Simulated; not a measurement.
The calculation used DFT PBE, scalar-relativistic, plane waves, PAW. Cutoff 420 eV, Γ-centred meshes of about 0.25 Å⁻¹ or finer for metals and 0.3 Å⁻¹ for insulators (2π included), Gaussian smearing. No spin polarisation.

Temperature and zero-point effects are left out.

Compare these two cells of Tl2SbBr2Cl, each relaxed at this level.

A.

```
Tl Sb Br Cl
1.0
     5.64923    0.00000    0.00000
     0.00000    5.64923    0.00000
     0.00000    0.00000    7.52874
Tl Sb Br Cl
2 1 2 1
Direct
  0.00000 0.50000 0.92302
  0.50000 0.00000 0.92302
  0.50000 0.50000 0.26078
  0.00000 0.50000 0.35107
  0.50000 0.00000 0.35107
  0.00000 0.00000 0.77665
```

B.

```
Tl Sb Br Cl
1.0
     5.13717    0.00000    0.00000
     0.00000   11.43956    0.00000
     0.00000    0.00000    4.11458
Tl Sb Br Cl
2 1 2 1
Direct
  0.00000 0.50000 0.11015
  0.50000 0.00000 0.36014
  0.50000 0.50000 0.61169
  0.50000 0.30511 0.20481
  0.50000 0.69489 0.20481
  0.00000 0.00000 0.82102
```

Question: Which would you expect to be lower, and how large is the difference?

Answer: They are level within the accuracy (5 meV/atom apart, with A the lower in these runs). A has space group P4mm (No. 99), 40.0 Å³/atom and a gap of 0.18 eV on its mesh; B has space group Pmm2 (No. 25), 40.3 Å³/atom and no gap. The shortest distance is 2.91 Å (Sb–Br) in A and 2.79 Å (Sb–Br) in B. In A, Tl has 2 Cl at 3.03 Å, 1 Br at 3.22 Å and 2 Sb at 3.80 Å; Sb has 4 Br at 2.91 Å and 4 Tl at 3.80 Å; Br is surrounded by 2 Sb at 2.91 Å and 1 Tl at 3.22 Å; Cl is surrounded by 4 Tl at 3.03 Å. In B, around Tl on its first site lie 4 Sb at 3.29 Å, 4 Br at 3.42 Å and 2 Tl at 4.11 Å; Sb has 2 Br at 2.79 Å, 4 Tl at 3.29 Å and 2 Br at 3.31 Å; Br has 1 Sb at 2.79 Å, 1 Sb at 3.31 Å and 3 Tl at 3.42–3.55 Å; around Cl lie 2 Tl at 3.19 Å and 2 Tl at 3.39 Å; 1 more site not described. Both come from trial cells of a structure search, whose lowest cell (R-3m, 34.9 Å³/atom) lies 60 meV/atom below the lower of the two.

For metals, differences of a few meV/atom aren't resolved. Weakly bound directions are ill-defined at this level, which has no dispersion term (P4mm), and this can change margins and order among such cells. These runs have no spin–orbit coupling, which can matter for Sb and Tl. Kohn–Sham gaps at this level usually fall short of measured ones. The missing spin–orbit coupling can work the other way here. Small gaps are read on the mesh alone, and bands can cross between its points. Cells relaxed within their symmetry can be saddle points. Some types were kept out of the candidates beforehand, so the set may lack a known form.

Timing: 3 of the runs behind this (PBE cell relaxation; inputs of 6 atoms) needed 7.8 to 26 min of wall time each, on one thread of Arm Neoverse N1. Launch command: `dft run input.yaml --threads 1 --pin off --max-ram 2560MiB --backend cpu --events-out ev --progress --plain --runs-dir out`. The hosts were shared with other jobs. The program was a development build.
